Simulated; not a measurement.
# H₄OF₂ — 17O NMR of the central transition

Cell: an entry of the Crystallography Open Database (COD), its atoms then relaxed with PBE in this cell.

```
H O F
1.0
     3.47100    0.00000    0.00000
     0.00000    6.00900    0.00000
    -1.34625    0.00000   11.29002
H O F
16 4 8
Direct
  0.07893 0.35106 0.38510
  0.92107 0.85106 0.11490
  0.92107 0.64894 0.61490
  0.07893 0.14894 0.88510
  0.26691 0.30588 0.05554
  0.73309 0.80588 0.44446
  0.73309 0.69412 0.94446
  0.26691 0.19412 0.55554
  0.33227 0.39700 0.19721
  0.66773 0.89700 0.30279
  0.66773 0.60300 0.80279
  0.33227 0.10300 0.69721
  0.59686 0.18446 0.15427
  0.40314 0.68446 0.34573
  0.40314 0.81554 0.84573
  0.59686 0.31554 0.65427
  0.46181 0.33239 0.12782
  0.53819 0.83239 0.37218
  0.53819 0.66761 0.87218
  0.46181 0.16761 0.62782
  0.19508 0.48679 0.30382
  0.80492 0.98679 0.19618
  0.80492 0.51321 0.69618
  0.19508 0.01321 0.80382
  0.97743 0.25075 0.44736
  0.02257 0.75075 0.05264
  0.02257 0.74925 0.55264
  0.97743 0.24925 0.94736
```

Atoms are numbered from 1 in the order listed; like atoms form one site, named after its first atom.

Level of theory: DFT, r2SCAN, plane waves and PAW, scalar-relativistic, 500 eV cutoff, Γ-centred 6×4×2 k-points, Fermi–Dirac smearing 0.02 eV.

17O has I = 5/2 and Q = -25.58 mb (Pyykkö 2018); at 21.1 T its Larmor frequency is ν₀ = 121.8 MHz. Only the quadrupole interaction is simulated: positions count from each site's isotropic chemical shift, and J coupling is left out, as are shift anisotropy and dipolar coupling, which fast spinning averages.

**Question.** Give C_Q, η, the quadrupolar product P_Q = |C_Q|(1 + η²/3)^½, the second-order isotropic shift and the breadth of the pattern (fast magic-angle spinning) for each O site.

**Answer.** 

```csv
site,first shell,C_Q (MHz),η,P_Q (MHz),δ_QIS (ppm),breadth (kHz)
O,3 H at 1.01–1.03 Å,8.15,0.10,8.16,-26.9,7.24
```

δ_QIS = −(ν_Q²/30ν₀²)[I(I+1) − 3/4](1 + η²/3) × 10⁶ ppm with ν_Q = 3|C_Q|/[2I(2I−1)]; it falls as 1/B₀² in ppm, and the breadth as 1/B₀ in kHz.

At O V_zz stands upright on the plane through its three neighbours (within 2°).

The largest force is 0.4 eV/Å, so the atoms aren't at the calculated equilibrium and relaxing them would move these values. The entry's hydrogen positions were far off; the other atoms hardly move on relaxation.

The run took 63 s of wall time (64 s of CPU time) and 1.1 GiB at its peak, on 1 thread of Arm Neoverse V2 (aarch64; 8 cores open to the job, memory cap 3.0 GiB, no GPU), a shared host with a load of 0.6 a core.
